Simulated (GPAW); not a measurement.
## BAs in GPAW: the effect of functional

BAs:

```xyz
2
Lattice="2.9344 0.0000 0.0000 0.0000 2.9344 0.0000 0.0000 0.0000 2.9344" Properties=species:S:1:pos:R:3 pbc="T T T"
B     1.4672    1.4672    1.4672
As    0.0000    0.0000    0.0000
```

The cell was built by a generator and needn't be a form met in nature.

Alike in all runs:

- Program: GPAW 26.7.0
- Task: relaxation of cell and atoms
- Cutoff: 800 eV
- Basis: pw
- k mesh: 9 × 9 × 9
- Occupations: fermi-dirac, width 0.05 eV
- Spin: no spin polarisation

Each run relaxes the cell or the atoms first.

Q: One run gave: relaxed volume 12.18 Å³/atom. Which functional did it use?
A. PBEsol
B. revPBE
C. RPBE
D. BLYP
E. r2SCAN

A: A.

| functional | potentials or basis | relaxed volume (Å³/atom) |
| --- | --- | --- |
| LDA | the program's PAW data sets (release 1.2.1) made for this functional | 12.00 |
| PBEsol | PAW data sets generated in the run's folder for this functional | 12.18 |
| RPBE | the program's PAW data sets (release 1.2.1) made for this functional | 12.90 |
| revPBE | the program's PAW data sets (release 1.2.1) made for this functional | 12.84 |
| BLYP | PAW data sets generated in the run's folder for this functional | 14.10 |
| r2SCAN | GPAW PAW data sets (gpaw-data 1.2.1) | 12.63 |

Caveats: the real-space grid changes only in steps as the cell moves; the relaxation stopped at its first step, so nothing moved (some runs); the PAW data sets were made with another functional, which shifts forces and pressure a little (some runs).

Runs at the PBE level aren't shown here.

Wall-clock times with 2 atoms in the input: RPBE cell relaxation, 19 s; revPBE cell relaxation, 21 s; PBEsol cell relaxation, 21 s; r2SCAN cell relaxation, 22 s; LDA cell relaxation, 24 s; BLYP cell relaxation, 27 s. They ran on one thread of Arm Neoverse V1. Each time covers all that its run computed. The hosts were shared, so the times are rough.
